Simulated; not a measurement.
Crystal: MgSe.

```
CELL_PARAMETERS angstrom
4.49026 0.00000 0.00000
-2.24513 3.88868 0.00000
0.00000 0.00000 2.75881
ATOMIC_POSITIONS crystal
Mg 0.00000 0.00000 0.00000
Se 0.66667 0.33333 0.50000
```

The cell was built by a generator and needn't be a form met in nature.

| Quantity | Value |
| --- | --- |
| Program | unnamed code |
| Task | relaxation of cell and atoms |
| Functional | HSE06 |
| Potentials or basis | built-in PAW |
| Cutoff | 420 eV (not typed: the program's choice for these potentials) |
| k mesh | 4 × 4 × 5 |
| Occupations | fermi-dirac, width 0.05 eV |
| Spin | no spin polarisation |

At the start: volume 24.09 Å³/atom.

How do energy, volume and symmetry change on relaxing?

It ends after 12 steps and the volume is 21.50 Å³/atom (-10.7 %); space group P-6m2 (No. 187, to 0.05 Å).

The path:
```
step  energy change (eV)  largest force (eV/Å)  volume (Å³)
   1              0.0000                0.0000        48.17
   2             -0.3295                0.0000        48.41
   3             -0.5411                0.0000        45.17
   4             -0.9203                0.0000        44.22
   5             -1.2437                0.0000        42.85
   6             -1.3618                0.0000        41.87
   7             -1.3697                0.0000        42.81
   8             -1.3698                0.0000        42.79
   9             -1.3807                0.0000        42.79
  10             -1.3814                0.0000        42.98
  11             -1.3815                0.0000        43.00
  12             -1.3815                0.0000        43.00
```

Final structure:
```cif
data_structure
_symmetry_space_group_name_H-M 'P 1'
_symmetry_Int_Tables_number 1
_cell_length_a 3.7866
_cell_length_b 3.7866
_cell_length_c 3.4630
_cell_angle_alpha 90.000
_cell_angle_beta 90.000
_cell_angle_gamma 120.000
_cell_volume 43.00
loop_
_atom_site_label
_atom_site_type_symbol
_atom_site_fract_x
_atom_site_fract_y
_atom_site_fract_z
_atom_site_occupancy
Mg1 Mg 0.00000 0.00000 0.00000 1
Se1 Se 0.66667 0.33333 0.50000 1
```

Caveat: the k mesh is coarse (spacing up to 0.46 Å⁻¹), so the values aren't converged, least of all with exact exchange; the plane-wave basis is chosen anew once the cell has moved, so the energies of steps on either side of that aren't comparable; the PAW data sets come from PBE, with cores solved anew for the run's functional, which leaves a small shift of forces and pressure.

Cost: the HSE06 cell relaxation behind this (2 atoms in its input) took 76 s of wall time on one NVIDIA H100 GPU, with 2 threads of AMD EPYC 7R13 (Zen 3). The host was shared, and the program was a development build.
